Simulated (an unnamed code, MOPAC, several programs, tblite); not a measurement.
**Many methods on one cell: LaAs (honeycomb monolayer)**

A free-standing honeycomb monolayer of LaAs, relaxed with r2SCAN in the unnamed code, was computed with several methods. The sheet's in-plane cell has a = 4.947 Å, b = 4.947 Å (γ = 120.0°), and its outermost atoms lie 0.00 Å apart along the normal. La has 3 As at 2.86 Å; As has 3 La at 2.86 Å. These are computed values for a spin-unpolarised cell that may be hypothetical; none is a measurement.

```yaml
crystal:
  lattice:
    - [4.94710, 0.00000, 0.00000]
    - [-2.47355, 4.28432, 0.00000]
    - [0.00000, 0.00000, 24.60000]
  atoms:
    - { symbol: La, position: [0.33333, 0.66667, 0.33329] }
    - { symbol: As, position: [0.66667, 0.33333, 0.33338] }
```
Periodic in the plane only; c spans the vacuum.

Gaps and times are for a single point on this cell. Times are rough, from shared hosts (Arm Neoverse V1), and each method has its own mesh and cell size. A dagger marks a closed or tiny gap in a crystal that DFT finds insulating: a failure of the method or a wrong SCF state. PM7 (MOPAC) and PM6 (MOPAC): levels, charges or heat of formation failed a check of plausibility, so no values are given. PM6 (MOPAC), PM7 (MOPAC), GFN1-xTB (tblite) treat a cluster of cells at its zone centre, which samples few k points: where these miss a band edge, the gap comes out too large for that reason alone. Gaps from k meshes are read at a limited set of points (mesh, symmetry points, PBE's band edges), so each method's own least gap may be somewhat smaller. xTB and the PM methods were fitted mostly to molecules, and can miss a solid's gap by electronvolts. d marks a direct gap, i an indirect one (no mark: not told apart), a dash a value that wasn't computed or didn't pass its checks.

```csv
method,kind,gap (eV),atoms computed,processor time
GFN1-xTB (tblite),tight binding,0.00†,8,–
PM7 (MOPAC),semi-empirical,–,8,–
PM6 (MOPAC),semi-empirical,–,8,–
light PBE (260 eV and a coarse mesh),light plane-wave,1.23 i,2,3.4 s
PBE,semilocal,1.22 i,2,12 s
r2SCAN,semilocal,1.62 i,2,34 s
```

Against r2SCAN (1.62 eV) and with closed or daggered gaps left aside, the nearest gap at the points sampled is that of light PBE (260 eV and a coarse mesh) (-0.39 eV) and the farthest that of PBE (-0.40 eV). r2SCAN is only a yardstick of convenience: semilocal gaps usually lie below measured ones, which GLLB-SC and hybrids aim to mend.

Runs without a result: GFN2-xTB (tblite) (single point), GLLB-SC (GPAW) (single point), PBE/single zeta (GPAW) (single point).

The runs are scalar-relativistic, without spin-orbit coupling.
